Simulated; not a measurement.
The elements of this relaxed trial crystal are hidden behind letters.

```
lattice vectors (Å)
  -2.9452    2.9452    4.3186
   2.9452   -2.9452    4.3186
   2.9452    2.9452   -4.3186
fractional positions
X 0.9804 0.1250 0.3554
X 0.7696 0.6250 0.6446
X 0.3750 0.0196 0.1446
X 0.8750 0.2304 0.8554
Z 0.2500 0.7500 0.5000
Z 0.5000 0.5000 0.0000
Q 0.0000 0.0000 0.0000
Q 0.7500 0.2500 0.5000
```

Method: DFT PBE, scalar-relativistic, plane waves, PAW. Settings of the last relaxation (8-atom cell): 420 eV, 8×8×8 k points, Gaussian smearing of 0.10 eV, no spin polarisation.

| Property | Result |
| --- | --- |
| Space group | I-42d (No. 122) |
| Conventional cell | a = 5.890 Å, c = 8.637 Å |
| Volume per atom | 18.73 Å³ |
| Density | 5.84 g/cm³ |
| Energy over the elements | +0.20 eV/atom |
| Gap on the 8×8×8 mesh of the 8-atom cell | 0 eV (a metal) |

Energies are uncorrected and count from the elements' standard states at the same level.

Question: X is a d-block element of period 4, Z is a p-block element of period 5 and Q is a p-block element of period 2. Which elements are they?

Answer: X = Zn, Z = Sn, Q = N, so the formula is Zn2SnN. Density times volume gives a mean mass of 5.84 × 18.73/1.6605 = 65.9 u per atom, and this set has 65.9 u. Zn is surrounded by 2 N at 1.93 Å and 2 Sn at 2.96 Å; Sn is surrounded by 4 Zn at 2.96 Å; around N lie 4 Zn at 1.93 Å. Other sets within the hints have nearly the same mass, so mass alone doesn't settle it; this one was computed.

Symmetry constrained the relaxation, so the result can be a saddle point.

Timing: of two of the runs behind this (PBE cell relaxation; inputs of 8 atoms), the shorter took 1.8 min of wall time and the longer 2.6 min, on one thread of Arm Neoverse V1. Launch command: `dft run input.yaml --threads 1 --pin off --max-ram 2560MiB --backend cpu --events-out ev --progress --plain --runs-dir out`. The hosts were shared, and the program was a development build.
